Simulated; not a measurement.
A relaxed cell of VMo3S8 is given with its symmetry left out. The cell was found from a structure generator's guess, not taken from experiment.

All numbers below come from DFT PBE, scalar-relativistic, plane waves, PAW. Cutoff 420 eV, Γ-centred mesh, Gaussian smearing, collinear spin.

```
V Mo S
1.0
     3.18445    0.00000    0.00000
    -1.59223    2.75782    0.00000
     0.00000    0.00000   28.70511
V Mo S
1 3 8
Direct
  0.66667 0.33333 0.50000
  0.66667 0.33333 0.00000
  0.33333 0.66667 0.25571
  0.33333 0.66667 0.74429
  0.66667 0.33333 0.20128
  0.66667 0.33333 0.68986
  0.33333 0.66667 0.05444
  0.33333 0.66667 0.55180
  0.66667 0.33333 0.31014
  0.66667 0.33333 0.79872
  0.33333 0.66667 0.94556
  0.33333 0.66667 0.44820
```

Energies over the elements count from the elements' standard structures at the same level, with no fitted energy shifts.

Question: What space group does it have?

Answer: P-6m2 (No. 187), with V and Mo ordered on 2H molybdenite sites. Conventional cell: a = 3.184 Å, c = 28.705 Å. V is surrounded by 6 S at 2.36 Å; Mo on a site of symmetry -6m2 has 6 S at 2.41 Å; around Mo on a site of symmetry 3m lie 6 S at 2.41 Å; S on its first site is surrounded by 3 Mo at 2.41 Å; 3 more sites not described.

Question: What is its formation energy per atom?

Answer: −0.89 eV/atom. Whether it is stable depends on the other phases of the system, which aren't compared here.

Question: Is it a metal?

Answer: Yes, bands cross the Fermi level on the 12×12×2 mesh.

Question: Which magnetic moments does it keep?

Answer: 0.08 μB per atom net, the space between the atoms included; by site: V 0.8 μB.

The last run used collinear spin, a 12×12×2 mesh (in the run's order of axes) for its 12-atom cell and Gaussian smearing of 0.10 eV. Weakly bound directions are ill-defined at this level, which has no dispersion term. No Hubbard U is applied to the 3d shell of V. The reference form of S is held partly by dispersion forces, which this level lacks. Another magnetic order may lie lower. Symmetry constrained the relaxation, so the result can be a saddle point.

Wall time of the runs with 12 atoms in the input, where recorded: PBE single point, 30 s; PBE cell relaxation (2 runs), 2.1 to 12 min each. They ran on 4 threads of Intel Xeon at 2.5 GHz (Skylake/Cascade Lake). Launch command: `dft run input.yaml --threads 4 --pin off --max-ram 8192MiB --backend cpu --events-out ev --progress --plain --runs-dir out`. Each time covers all that its run computed. The hosts were shared, so the times are rough. The program was a development build.
